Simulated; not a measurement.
# Notes on Ba16PO15

```
Ba O P
1.0
    -5.51565    5.51565    5.51565
     5.51565   -5.51565    5.51565
     5.51565    5.51565   -5.51565
Ba O P
16 15 1
Direct
  0.99414 0.99414 0.00000
  0.99414 0.25000 0.74414
  0.00000 0.50000 0.50000
  0.00000 0.75000 0.25000
  0.25000 0.99414 0.74414
  0.25000 0.25000 0.50000
  0.25000 0.50586 0.25586
  0.25000 0.75000 0.00000
  0.50000 0.00000 0.50000
  0.50586 0.25000 0.25586
  0.50586 0.50586 0.00000
  0.50000 0.75000 0.75000
  0.75000 0.00000 0.25000
  0.75000 0.25000 0.00000
  0.75000 0.50000 0.75000
  0.75000 0.75000 0.50000
  0.50000 0.50000 0.50000
  0.50000 0.75000 0.25000
  0.50000 0.00000 0.00000
  0.50000 0.25000 0.75000
  0.75000 0.50000 0.25000
  0.75000 0.75000 0.00000
  0.75000 0.00000 0.75000
  0.75000 0.25000 0.50000
  0.00000 0.50000 0.00000
  0.00000 0.75000 0.75000
  0.00000 0.00000 0.50000
  0.00000 0.25000 0.25000
  0.25000 0.50000 0.75000
  0.25000 0.75000 0.50000
  0.25000 0.00000 0.25000
  0.25000 0.25000 0.00000
```

Single point with PBE, collinear spin. Cutoff 420 eV, PAW datasets, 3×3×3 (shifted by 0.5, 0.5, 0.5 steps) k mesh, fermi-dirac filling (width 0.1 eV).

The state carries no moments; the state need not be the lowest.

Task: Metal or insulator?

Result: It is a metal, with about 5 states/eV a cell as the mean within 0.25 eV of the Fermi level, mostly P p (59 %) and O p (24 %).

Task: Where is the largest force?

Result: The largest is on Ba1 (and as large on other atoms): 1.52 eV/Å, components (0.00, 0.00, -1.52). It makes 0° with the line to a nearest neighbour, O22 at 2.69 Å, pointing towards it.

Task: What is the formation energy?

Result: -2.31 eV an atom against the elements' usual phases (free molecules for gases, crystals otherwise, with no correction for O₂ or N₂), so it is bound against them; other compounds may still compete. Relaxing would lower it.

Task: What do density and ELF say about some of the short contacts?

Result: Ba–O at 2.69 Å: least valence density 0.24 e/Å³ and ELF 0.13 there. Ba–P at 2.82 Å: least valence density 0.31 e/Å³ and ELF 0.29 there. Both are smooth PAW fields, read partly inside the augmentation spheres.

Task: Give the Bader charges.

Result: Bader charges in e: Ba +1.37 to +1.43, P -1.27, O -1.43 to -1.38. In the mean Ba gives up most and O takes most.

Origin: a cell with a point defect, so it need not be a known compound. Caveats: an odd electron count with no moments left, so an order that this cell can't hold may lie lower; atoms or cell far from equilibrium.

Run time: the run behind this (32 atoms in its input) needed 48 s of wall time on 4 threads (processor not recorded). The program was a development build.
